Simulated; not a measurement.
Input

```yaml
crystal:
  lattice:
    - [0.0, 2.5401952769, 2.5401952769]
    - [2.5401952769, 0.0, 2.5401952769]
    - [2.5401952769, 2.5401952769, 0.0]
  atoms:
    - { symbol: Ni, position: [0.125, 0.125, 0.125] }
    - { symbol: Ni, position: [0.875, 0.875, 0.875] }
hamiltonian:
  xc: r2scan
  pseudopotentials:
    kind: paw
    paw:
      Ni: "pseudopotentials/Ni.paw"
basis:
  ecutwfc: 500
  fft_grid_basis: typed
kpoints:
  mp_grid: { grid: [12, 12, 12], shift: [0, 0, 0] }
magnetization:
  spin_polarized: false
scf:
  occupations: { method: fermi_dirac, width: 0.1 }
  lower_state_search: "off"
output:
  stress: true
```

and its output:

```
Engine: dft, x86_64-unknown-linux-gnu
Pseudopotentials: kind: paw
Pseudopotential: Ni, paw, valence charge 18, recommended cutoff 500 eV (meta_gga) 
Functional definition: r2SCAN
  parameter k0 = 0.174
  parameter k1 = 0.065
  parameter a1 = 4.9479
  exchange = r2scan_x(k0 = k0, k1 = k1, a1 = a1)
  correlation = r2scan_c
Crystal: 2 atoms, lattice volume = 32.782 Å³
Basis set: ecut = 500 eV, 869 PW (Γ), exchange–correlation on 108×108×108 points (64 copies of the dense FFT grid, shifted against one another)
Bands: 22, of which v1, the nominal top of the filled ones, is band 18 counted from 1 (17 counted from 0)
Symmetry: 48 space group operations
Space group: Fd-3m (ITA 227), of the structure as read, at distance tolerance 3.2e-5 Å
k-points: 72 of 1728
Non-local potential: Ni, projectors of the file, l = 0: 3, l = 1: 2, l = 2: 3, l = 3: 1
PAW form: soft (Blöchl's): semilocal exchange-correlation on the pseudo side does not see the compensation charge
PAW frozen core: Ni, regenerated for the run's functional (the file was generated under x = pbe(κ = 0.804, μ = 0.2195149727645171), c = pbe(β = 0.06672455060314922))
PAW one-centre angular grid: Ni, 590 points (default); XC on 160 Gauss nodes
Initial density: superposition of atomic densities (neutral atoms: chi_scale 0, normalization atom), corrected by the library's trained network
Initial wavefunctions: pseudopotential atomic-orbital guess
Functional: x = r2scan, c = r2scan; τ floored in thin density (d = 2e-4 eV/Å³)
SCF iter   1: F=-11687.694614 eV  HF=-11687.716126 eV  |F-HF|=2.15e-2  |Δ(HF+E_count)|=         —  Δρ=2.89e-2  dr2=1.84e-1  dr2_τ=6.57e-2  ethr=1.77e-3  ⟨swp⟩=5.5  Hψ=6586  notcnv=0
SCF iter   2: F=-11687.644941 eV  HF=-11687.814726 eV  |F-HF|=1.70e-1  |Δ(HF+E_count)|=   9.86e-2  Δρ=3.15e-2  dr2=1.63e-1  dr2_τ=1.04e-3  ethr=5.10e-4  ⟨swp⟩=2.9  Hψ=3937  notcnv=0
SCF iter   3: F=-11687.763911 eV  HF=-11687.795255 eV  |F-HF|=3.13e-2  |Δ(HF+E_count)|=   1.95e-2  Δρ=1.33e-2  dr2=3.77e-2  dr2_τ=5.97e-5  ethr=4.54e-4  ⟨swp⟩=2.2  Hψ=2877  notcnv=0
SCF iter   4: F=-11687.789253 eV  HF=-11687.789660 eV  |F-HF|=4.07e-4  |Δ(HF+E_count)|=   5.59e-3  Δρ=1.66e-3  dr2=7.68e-4  dr2_τ=1.24e-5  ethr=1.05e-4  ⟨swp⟩=2.0  Hψ=2701  notcnv=0
SCF iter   5: F=-11687.789026 eV  HF=-11687.789950 eV  |F-HF|=9.24e-4  |Δ(HF+E_count)|=   2.90e-4  Δρ=2.43e-3  dr2=1.22e-3  dr2_τ=4.58e-6  ethr=2.13e-6  ⟨swp⟩=2.1  Hψ=2643  notcnv=0
SCF iter   6: F=-11687.789736 eV  HF=-11687.789798 eV  |F-HF|=6.16e-5  |Δ(HF+E_count)|=   1.52e-4  Δρ=6.41e-4  dr2=8.48e-5  dr2_τ=7.23e-7  ethr=2.13e-6  ⟨swp⟩=2.6  Hψ=2630  notcnv=0
SCF iter   7: F=-11687.789780 eV  HF=-11687.789782 eV  |F-HF|=1.77e-6  |Δ(HF+E_count)|=   1.62e-5  Δρ=1.09e-4  dr2=2.55e-6  dr2_τ=2.15e-8  ethr=2.36e-7  ⟨swp⟩=2.2  Hψ=2359  notcnv=0
SCF iter   8: F=-11687.789782 eV  HF=-11687.789782 eV  |F-HF|=1.60e-8  |Δ(HF+E_count)|=   2.46e-7  Δρ=1.11e-5  dr2=2.51e-8  dr2_τ=2.53e-10  ethr=2.78e-10  ⟨swp⟩=4.5  Hψ=8171  notcnv=0
SCF 1 converged in 8 iterations: F = -11687.789782 eV  dr2 = 2.51e-8
SCF converged after 8 iterations
Free energy (F): -11687.789782 eV
Harris-Foulkes:  -11687.789782 eV  (|F-HF|=1.60e-8)
Internal energy: -11687.579526 eV  (E = F + TS)
E sigma→0 (E₀):  -11687.684654 eV
Entropy (-TS):   -0.210255 eV (-105.128 meV/atom)
Fermi energy:    10.286915 eV
--- Per-component energies (eV) ---
  E_band       = -883.286955
  E_kinetic    = 563.851626
  E_local      = -8898.010751  (includes V_loc(G=0)·N_el)
  E_nonlocal   = 1289.702682
  E_hartree    = 3753.742489
  E_xc         = -153.454272
  E_vxc        = -227.838007  (∫ρ·V_xc dr)
  E_paw        = -3295.942685  (= ΣΔE_a)
  E_vpaw       = -1135.487710  (= ΣTr[D̂ρ^β])
  E_aug_tail   = 0.000454  (compensation charges beyond the density's cutoff)
  E_vtau       = 17.029050  (kinetic-family band-sum trace: ∫τ·v_τ [+ j·A + Jᵃ·Aᵃ] dr)
  E_ewald      = -4946.868933
  E_core_change = -0.600137  (= ΣΔE_core)
  E_smearing   = -0.210255  (= −TS)
  E_closure    = 0.000000  (closes the sum)
  Σ components = -11687.789782   (vs F -11687.789782, Δ=0.00e0)
--- Stress (GPa, compression-positive) ---
       -3.798277      -0.000000      -0.000000
        0.000000      -3.798277      -0.000000
       -0.000000       0.000000      -3.798277
  P = ⅓ Tr σ = -3.7983 GPa (-37.983 kbar)
```

Command:

```sh
dft run input.yaml --threads 1 --pin off --max-ram 3584MiB --backend cpu --events-out ev --progress --plain --runs-dir out
```

On 1 thread of Intel(R) Xeon(R) Platinum 8259CL CPU @ 2.50GHz (Skylake/Cascade Lake) (shared host) this took about 9 s of wall time and 9 s of CPU time.
